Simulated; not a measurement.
GaP (wurtzite) under strain

GaP built on the wurtzite prototype, relaxed with r2SCAN. It is hexagonal, P6_3mc (No. 186); a = 3.842 Å, c = 6.337 Å in the conventional setting, 20.25 Å³ an atom. Ga is surrounded by 4 P at 2.36–2.37 Å; P is surrounded by 4 Ga at 2.36–2.37 Å.

The axes x, y and z are those of this cell:
```
CELL_PARAMETERS angstrom
3.84211 0.00000 0.00000
-1.92106 3.32737 0.00000
0.00000 0.00000 6.33699
ATOMIC_POSITIONS crystal
Ga 0.33333 0.66667 0.00059
Ga 0.66667 0.33333 0.50059
P 0.33333 0.66667 0.37441
P 0.66667 0.33333 0.87441
```

Unstrained: The PBE gap is direct at Γ: 1.371 eV. The r2SCAN gap is direct at Γ: 1.740 eV. With HSE06 the gap is 2.175 eV and direct, at Γ. Meshes: PBE 12×12×4, r2SCAN 12×12×4, HSE06 6×6×4. Strains are changes of length per length, and xy shears are angles. After each strain the atoms were relaxed again with r2SCAN within the symmetry that the strain leaves, so tilts or polar shifts that break it weren't tested; points keep the names that they have in the unstrained zone. No spin polarisation and no zero-point or thermal motion; the cell was built from a prototype and may be hypothetical.

Changes of the least gap in eV (an overlap counts as a negative gap):
```tsv
strain	volume change (%)	space group	PBE	r2SCAN	HSE06	energy rise, r2SCAN (meV/atom)
xy shear, engineering strain (angle) -1.5 %	0.0	P2_1	-0.052	-0.118	-0.120	0.8
isotropic -5.0 % on every length	-14.3	P6_3mc	-0.113	-0.220	-0.230	147.5
uniaxial -2.5 % along z	-2.5	P6_3mc	-0.181	-0.189	-0.188	8.2
epitaxial +5.0 % in the xy plane, free normal strain -1.52 %	+8.6	P6_3mc	-0.909	-0.975	-0.987	60.0
```

Xy shear, engineering strain (angle) -1.5 %. HSE06: the gap goes from 2.175 to 2.055 eV (-0.120 eV); it turns from direct (Γ) to indirect (Γ → M [(1/2, 0, 0)]); with r2SCAN the top three valence levels at Γ, grouped 2+1 from the top over 195 meV, become 1+1+1 over 247 meV. Stress change with r2SCAN, compression positive: xx -0.01, yy +0.02, zz 0.00, xy +0.88 GPa.

Isotropic -5.0 % on every length. HSE06: the gap goes from 2.175 to 1.945 eV (-0.230 eV); it turns from direct (Γ) to indirect (Γ → M); with r2SCAN the top three valence levels at Γ, grouped 2+1 from the top over 195 meV, become 2+1 over 274 meV. Stress change with r2SCAN, compression positive: xx +18.45, yy +18.45, zz +19.36 GPa.

Uniaxial -2.5 % along z, other directions held. HSE06: the gap goes from 2.175 to 1.987 eV (-0.188 eV); with r2SCAN the top three valence levels at Γ, grouped 2+1 from the top over 195 meV, become 2+1 over 17 meV. Stress change with r2SCAN, compression positive: xx +0.97, yy +0.97, zz +5.33 GPa.

Epitaxial +5.0 % in the xy plane, free normal strain -1.52 %. HSE06: the gap goes from 2.175 to 1.188 eV (-0.987 eV); with r2SCAN the top three valence levels at Γ, grouped 2+1 from the top over 195 meV, become 1+2 over 131 meV. Stress change with r2SCAN, compression positive: xx -8.61, yy -8.61, zz +0.08 GPa.

The meshes of the hybrids are coarse, so their gaps aren't converged to the digits shown.

The splittings at Γ are without spin-orbit coupling, which regroups them where it is of like size or larger.

Wall-clock times with 4 atoms in the input: PBE single point (5 runs), 5.9 to 25 s each; r2SCAN single point (5 runs), 12 to 46 s each; HSE06 single point (5 runs), 2.5 to 4.7 min each. They ran on 2 threads of Intel Xeon Platinum 8375C (Ice Lake). Launch command: `dft run input.yaml --threads 2 --pin off --max-ram 2211MiB --backend cpu --events-out ev --progress --plain --runs-dir out`. Each time covers all that its run computed. The hosts were shared, so the times are rough. The program was a development build.
